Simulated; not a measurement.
Input

```yaml
crystal:
  lattice:
    - [14.0, 0.0, 0.0]
    - [0.0, 14.4, 0.0]
    - [0.0, 0.0, 14.8]
  atoms:
    - { symbol: Sn, position: [0.5, 0.5, 0.5], spin: 2.0 }
  symmetry: { detect: false, time_reversal: true }
hamiltonian:
  xc: r2scan
  pseudopotentials:
    kind: paw
    paw:
      Sn: "pseudopotentials/Sn.paw"
basis:
  ecutwfc: 500
  fft_grid_basis: typed
kpoints:
  mp_grid: { grid: [1, 1, 1], shift: [0, 0, 0] }
magnetization:
  spin_polarized: true
scf:
  occupations: { method: fermi_dirac, width: 0.01 }
```

and its output:

```
Engine: dft, x86_64-unknown-linux-gnu
Pseudopotentials: kind: paw
Pseudopotential: Sn, paw, valence charge 14, recommended cutoff 500 eV (meta_gga) 
Functional definition: r2SCAN
  parameter k0 = 0.174
  parameter k1 = 0.065
  parameter a1 = 4.9479
  exchange = r2scan_x(k0 = k0, k1 = k1, a1 = a1)
  correlation = r2scan_c
Crystal: 1 atoms, lattice volume = 2983.680 Å³
Basis set: ecut = 500 eV, 75747 PW (Γ), exchange–correlation on 432×432×432 points (64 copies of the dense FFT grid, shifted against one another)
Bands: 12, of which v1, the nominal top of the filled ones, is band 7 counted from 1 (6 counted from 0)
Symmetry: 1 space group operations
k-points: 1
Non-local potential: Sn, projectors of the file, l = 0: 2, l = 1: 2, l = 2: 2, l = 3: 2
PAW form: soft (Blöchl's): semilocal exchange-correlation on the pseudo side does not see the compensation charge
PAW frozen core: Sn, regenerated for the run's functional (the file was generated under x = pbe(κ = 0.804, μ = 0.2195149727645171), c = pbe(β = 0.06672455060314922))
PAW one-centre angular grid: Sn, 590 points (default); XC on 249 of its mesh's 2787 points in the sphere
Initial density: superposition of atomic densities (neutral atoms: chi_scale 0, normalization atom)
Starting moments: Σ|m| = 2 μB on 1 of 1 site
Initial wavefunctions: pseudopotential atomic-orbital guess
Functional: x = r2scan, c = r2scan; τ floored in thin density (d = 2e-4 eV/Å³)
iter 1 solved again at ethr=3.77e-5 eV; its pass at ethr=3.10e-3 eV (dr2=5.28e-3 eV) is discarded
SCF iter   1: F=—  HF=-6034.257326 eV  |F-HF|=—  |Δ(HF+E_count)|=         —  Δρ=9.19e-3 (↑8.83e-3 ↓9.19e-3)  dr2=5.41e-3  dr2_τ=9.34e-3  dr2_m=2.22e0  M=2.000 μB ∫|m|=2.000 μB  β_m=0.30  ethr=3.77e-5  ⟨swp⟩=6.0  Hψ=225  notcnv=0
spin=Collinear: Resta preconditioning applied to the charge; magnetization (m = ρ↑ − ρ↓) channel mixes plain (no charge-response kernel on spin).
SCF iter   2: F=—  HF=-6034.690992 eV  |F-HF|=—  |Δ(HF+E_count)|=   4.34e-1  Δρ=6.52e-3 (↑6.34e-3 ↓6.52e-3)  dr2=1.48e-3  dr2_τ=3.38e-3  dr2_m=1.13e0  M=2.000 μB ∫|m|=2.000 μB  β_m=1.00  ethr=3.77e-5  ⟨swp⟩=7.0  Hψ=78  notcnv=0  κ⁻¹=1.0e0(r=1)
spin-set hold released at iteration 2 (site moments show no strong build): the magnetisation degrees of freedom join the quasi-Newton model from the next iteration; the mixer history was kept
SCF iter   3: F=—  HF=-6034.985910 eV  |F-HF|=—  |Δ(HF+E_count)|=   2.95e-1  Δρ=2.84e-4 (↑2.84e-4 ↓2.37e-4)  dr2=1.04e-3  dr2_τ=3.34e-5  dr2_m=1.76e-3  M=2.000 μB ∫|m|=2.000 μB  β_m=1.20  ethr=1.06e-5  ⟨swp⟩=9.5  Hψ=122  notcnv=0  defer=2  κ⁻¹=8.7e-3(r=2)
SCF iter   4: F=—  HF=-6035.125476 eV  |F-HF|=—  |Δ(HF+E_count)|=   1.40e-1  Δρ=8.44e-4 (↑8.44e-4 ↓6.60e-5)  dr2=4.64e-2  dr2_τ=7.47e-5  dr2_m=4.60e-3  M=2.000 μB ∫|m|=2.000 μB  β_m=1.20  ethr=7.44e-6  ⟨swp⟩=6.0  Hψ=78  notcnv=0  defer=2  κ⁻¹=8.7e-3(r=3)
...
SCF iter  27: F=-6035.374511 eV  HF=-6035.349914 eV  |F-HF|=2.46e-2  |Δ(HF+E_count)|=   1.42e-2  Δρ=6.17e-4 (↑6.17e-4 ↓3.44e-4)  dr2=3.52e-2  dr2_τ=1.52e-4  dr2_m=2.94e-3  M=2.000 μB ∫|m|=2.012 μB  β_m=1.20  ethr=1.94e-8  ⟨swp⟩=8.5  Hψ=113  notcnv=0  defer=4  κ⁻¹=7.5e-1(r=2)
SCF iter  28: F=-6035.375635 eV  HF=-6035.358956 eV  |F-HF|=1.67e-2  |Δ(HF+E_count)|=   9.04e-3  Δρ=4.88e-4 (↑4.88e-4 ↓3.58e-4)  dr2=3.79e-2  dr2_τ=2.06e-4  dr2_m=9.18e-4  M=2.000 μB ∫|m|=2.013 μB  β_m=1.20  ethr=1.94e-8  ⟨swp⟩=9.5  Hψ=131  notcnv=0  defer=2
Mixer restart at iter 28: flushing history
SCF iter  29: F=-6035.376032 eV  HF=-6035.366075 eV  |F-HF|=9.96e-3  |Δ(HF+E_count)|=   7.12e-3  Δρ=5.43e-4 (↑5.43e-4 ↓2.58e-4)  dr2=4.03e-2  dr2_τ=3.21e-5  dr2_m=6.09e-4  M=2.000 μB ∫|m|=2.011 μB  β_m=1.20  ethr=1.94e-8  ⟨swp⟩=9.5  Hψ=114  notcnv=0  defer=2  κ⁻¹=1.0e0(r=1)
SCF iter  30: F=-6035.376110 eV  HF=-6035.366370 eV  |F-HF|=9.74e-3  |Δ(HF+E_count)|=   2.95e-4  Δρ=5.36e-4 (↑5.36e-4 ↓2.56e-4)  dr2=3.93e-2  dr2_τ=3.16e-5  dr2_m=5.91e-4  M=2.000 μB ∫|m|=2.011 μB  β_m=1.20  ethr=1.94e-8  ⟨swp⟩=4.0  Hψ=74  notcnv=0  defer=2  κ⁻¹=1.0e0(r=1)
SCF iter  31: F=-6035.374227 eV  HF=-6035.348190 eV  |F-HF|=2.60e-2  |Δ(HF+E_count)|=   1.82e-2  Δρ=6.27e-4 (↑6.27e-4 ↓3.26e-4)  dr2=4.76e-2  dr2_τ=6.08e-4  dr2_m=1.75e-3  M=2.000 μB ∫|m|=2.013 μB  β_m=1.20  ethr=1.94e-8  ⟨swp⟩=10.0  Hψ=114  notcnv=0  defer=2  κ⁻¹=6.4e-1(r=2)
SCF iter  32: F=-6035.374945 eV  HF=-6035.366171 eV  |F-HF|=8.77e-3  |Δ(HF+E_count)|=   1.80e-2  Δρ=6.14e-4 (↑6.14e-4 ↓3.75e-4)  dr2=5.52e-2  dr2_τ=1.06e-3  dr2_m=1.07e-3  M=2.000 μB ∫|m|=2.012 μB  β_m=1.20  ethr=1.94e-8  ⟨swp⟩=8.5  Hψ=112  notcnv=0  defer=2  κ⁻¹=2.7e-1(r=3)
SCF iter  33: F=-6035.365948 eV  HF=-6035.322870 eV  |F-HF|=4.31e-2  |Δ(HF+E_count)|=   4.33e-2  Δρ=7.82e-4 (↑7.82e-4 ↓4.43e-4)  dr2=6.33e-2  dr2_τ=6.99e-4  dr2_m=4.10e-3  M=2.000 μB ∫|m|=2.019 μB  β_m=1.20  ethr=1.94e-8  ⟨swp⟩=8.5  Hψ=139  notcnv=0  defer=2
Mixer restart at iter 33: flushing history
SCF iter  34: F=-6035.373039 eV  HF=-6035.358777 eV  |F-HF|=1.43e-2  |Δ(HF+E_count)|=   3.59e-2  Δρ=7.50e-4 (↑7.50e-4 ↓3.43e-4)  dr2=7.37e-2  dr2_τ=5.36e-5  dr2_m=1.22e-3  M=2.000 μB ∫|m|=2.011 μB  β_m=1.20  ethr=1.94e-8  ⟨swp⟩=8.5  Hψ=115  notcnv=0  defer=4  κ⁻¹=1.0e0(r=1)
SCF iter  35: F=-6035.373628 eV  HF=-6035.360199 eV  |F-HF|=1.34e-2  |Δ(HF+E_count)|=   1.42e-3  Δρ=7.06e-4 (↑7.06e-4 ↓3.33e-4)  dr2=6.56e-2  dr2_τ=4.77e-5  dr2_m=1.11e-3  M=2.000 μB ∫|m|=2.011 μB  β_m=1.20  ethr=1.94e-8  ⟨swp⟩=6.5  Hψ=93  notcnv=0  defer=3  κ⁻¹=1.0e0(r=1)
SCF iter  36: F=-6035.372677 eV  HF=-6035.341488 eV  |F-HF|=3.12e-2  |Δ(HF+E_count)|=   1.87e-2  Δρ=8.51e-4 (↑8.51e-4 ↓4.77e-4)  dr2=7.50e-2  dr2_τ=8.71e-4  dr2_m=4.96e-3  M=2.000 μB ∫|m|=2.011 μB  ethr=1.94e-8  ⟨swp⟩=10.0  Hψ=116  notcnv=0  defer=2
Mixer restart at iter 36: flushing history
iter 37 has the input of iteration 29 again, and its energy change is against the last iteration that had it
SCF iter  37: F=-6035.376031 eV  HF=-6035.366075 eV  |F-HF|=9.96e-3  |Δ(HF+E_count)|=   5.08e-7  Δρ=5.43e-4 (↑5.43e-4 ↓2.58e-4)  dr2=4.03e-2  dr2_τ=3.21e-5  dr2_m=6.09e-4  M=2.000 μB ∫|m|=2.011 μB  ethr=1.94e-8  ⟨swp⟩=1.5  Hψ=272  notcnv=0
Mixer restart at iter 37: flushing history
iteration 37: the SCF's residuals had fallen too slowly under its mixing. It goes on by minimising its free energy, and can end on another state than longer mixing would; under `scf.algorithm: density_mixing` no SCF does so, but by `scf.convergence.dm_fallback`
SCF iter  38: F=—  HF=-6035.379849 eV  |F-HF|=—  |Δ(HF+E_count)|=   1.38e-2  Δρ=7.21e-5 (↑7.21e-5 ↓4.16e-5)  dr2=2.39e-4  dr2_τ=3.85e-6  dr2_m=2.67e-5  M=2.000 μB ∫|m|=2.011 μB  ethr=1.94e-8  ⟨swp⟩=11.5  Hψ=336  notcnv=0
SCF iter  39: F=—  HF=-6035.380822 eV  |F-HF|=—  |Δ(HF+E_count)|=   9.73e-4  Δρ=7.47e-6 (↑7.47e-6 ↓6.81e-6)  dr2=4.26e-6  dr2_τ=3.74e-8  dr2_m=1.24e-7  M=2.000 μB ∫|m|=2.010 μB  ethr=1.94e-8  ⟨swp⟩=10.5  Hψ=195  notcnv=0
SCF iter  40: F=—  HF=-6035.380830 eV  |F-HF|=—  |Δ(HF+E_count)|=   7.81e-6  Δρ=1.57e-6 (↑7.33e-7 ↓1.57e-6)  dr2=8.30e-8  dr2_τ=1.16e-9  dr2_m=1.32e-8  M=2.000 μB ∫|m|=2.010 μB  ethr=7.14e-10  ⟨swp⟩=8.5  Hψ=148  notcnv=0
SCF iter  41: F=—  HF=-6035.380831 eV  |F-HF|=—  |Δ(HF+E_count)|=   1.21e-6  Δρ=9.37e-7 (↑7.48e-7 ↓9.37e-7)  dr2=5.47e-8  dr2_τ=7.18e-10  dr2_m=3.83e-9  M=2.000 μB ∫|m|=2.010 μB  ethr=5.93e-10  ⟨swp⟩=3.5  Hψ=126  notcnv=0
```

The run was cut off at its time limit.

Run time: the run behind this was stopped at its time limit after 16 min of wall time on 2 threads (processor not recorded). The program was a development build.
